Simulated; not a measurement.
Computed with an electronic-structure code, DFT PBE, scalar-relativistic, plane waves, PAW. All cells share a 420 eV cutoff and Γ-centred k meshes spaced at most about 0.3 Å⁻¹ (about 0.25 or finer for metals, 2π included). No spin polarisation in the final relaxations.

These are static total energies at zero pressure.

Two relaxed structures of Sc2GaAs3:

A.

```xyz
6
Lattice="4.4950 0.0000 0.0000 -2.2475 3.8927 0.0000 0.0000 0.0000 8.1417" Properties=species:S:1:pos:R:3 pbc="T T T"
Sc    0.0000    0.0000    5.4967
Sc    0.0000    0.0000    2.6450
Ga    0.0000    2.5952    0.0000
As    0.0000    2.5952    4.0709
As    2.2475    1.2976    4.0709
As    0.0000    0.0000    0.0000
```

B.

```xyz
6
Lattice="6.1032 0.0000 0.0000 -3.0516 5.2855 0.0000 0.0000 0.0000 4.0864" Properties=species:S:1:pos:R:3 pbc="T T T"
Sc    0.0000    3.5237    0.0000
Sc    3.0516    1.7618    0.0000
Ga    0.0000    0.0000    0.0000
As    3.0516    0.0000    2.0432
As    1.5258    2.6428    2.0432
As   -1.5258    2.6428    2.0432
```

Task: Which would you expect to be lower, and how large is the difference?

Result: B is lower, by 245 meV/atom. A has space group P-6m2 (No. 187), 23.7 Å³/atom and no gap on its mesh; B has space group P6/mmm (No. 191), 22.0 Å³/atom and no gap. Counting As atoms around Ga and Sc (those within 1.25 times the shortest such distance or 1.15 times the sum of covalent radii, 1.27 where that leaves under three; a plus sign parts nearer from farther groups; the shortest distance is added where it exceeds 1.18 times the sum of covalent radii), A has Sc 1+6, Ga 3 and B has Sc 6, Ga 12 from 3.7 Å. A holds As–As nets (shortest 2.60 Å); in B the shortest As–As distance is 3.05 Å. The denser one is the lower, and pressure would at first widen the difference. In A, Sc is surrounded by 1 As at 2.65 Å, 1 Sc at 2.85 Å and 6 As at 2.96 Å; Ga has 3 As at 2.60 Å; As on its first site has 3 As at 2.60 Å and 6 Sc at 2.96 Å; 2 more sites not described. In B, Sc is surrounded by 6 As at 2.70 Å, 3 Ga at 3.52 Å and 3 Sc at 3.52 Å; around Ga lie 6 Sc at 3.52 Å and 12 As at 3.67 Å; As has 4 Sc at 2.70 Å, 4 As at 3.05 Å and 4 Ga at 3.67 Å. Both come from invented guesses.

Cells relaxed within their symmetry can be saddle points.

Time and hardware: of two of the runs behind this (PBE cell relaxation; inputs of 6 atoms), the shorter needed 93 s of wall time and the longer 7.6 min, on one thread of Intel Xeon at 2.5 GHz (Skylake/Cascade Lake). Launch command: `dft run input.yaml --threads 1 --pin off --max-ram 2560MiB --backend cpu --events-out ev --progress --plain --runs-dir out`. The hosts were shared, so the times are rough. The program was a development build.
